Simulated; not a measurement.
# How far is this LuBr3 from the hull?

Method: DFT PBE, scalar-relativistic, plane waves, PAW. Settings: cutoff 420 eV, Γ-centred meshes spaced at most about 0.3 Å⁻¹ (2π included), Gaussian smearing. No spin polarisation.

Formation energies are uncorrected and refer to the elements' standard structures at the same level. The references include crystalline Br.

Temperature and zero-point effects are left out. Weakly bound directions are ill-defined at this level, which has no dispersion term (P6_3/mmc), and this can change margins and order among such cells. The reference form of Br is held partly by dispersion forces, which this level lacks.

The competitors are the elements and 1 reference phase of this chemical system (from databases or known types: LuBr3), relaxed at the same level; other known phases may be missing.

The candidate was reached from: random cell.

```xyz
4
Lattice="5.2662 0.0000 0.0000 -2.6331 4.5606 0.0000 0.0000 0.0000 5.4612" Properties=species:S:1:pos:R:3 pbc="T T T"
Lu    0.0000    0.0000    2.7306
Br    0.0000    3.0404    2.7306
Br    2.6331    1.5202    2.7306
Br    0.0000    0.0000    0.0000
```

**Question.** Is it stable, and against what?

**Answer.** Not the lowest form: another structure of the same formula lies lower. Its formation energy is -1.531 eV/atom. The lowest competing phase at this composition is this:

| phase | space group | source | share of atoms | ΔE_f (eV/atom) |
| --- | --- | --- | --- | --- |
| LuBr3 | P6_3/mmc (No. 194) | Materials Project | 1.0000 | -1.777 |

The candidate lies 0.25 eV/atom above this phase. The candidate matches no cell in the subsets of the Crystallography Open Database and the Materials Project at hand. The margin is far too high for a likely synthesis. It has the anti-Li3N type.
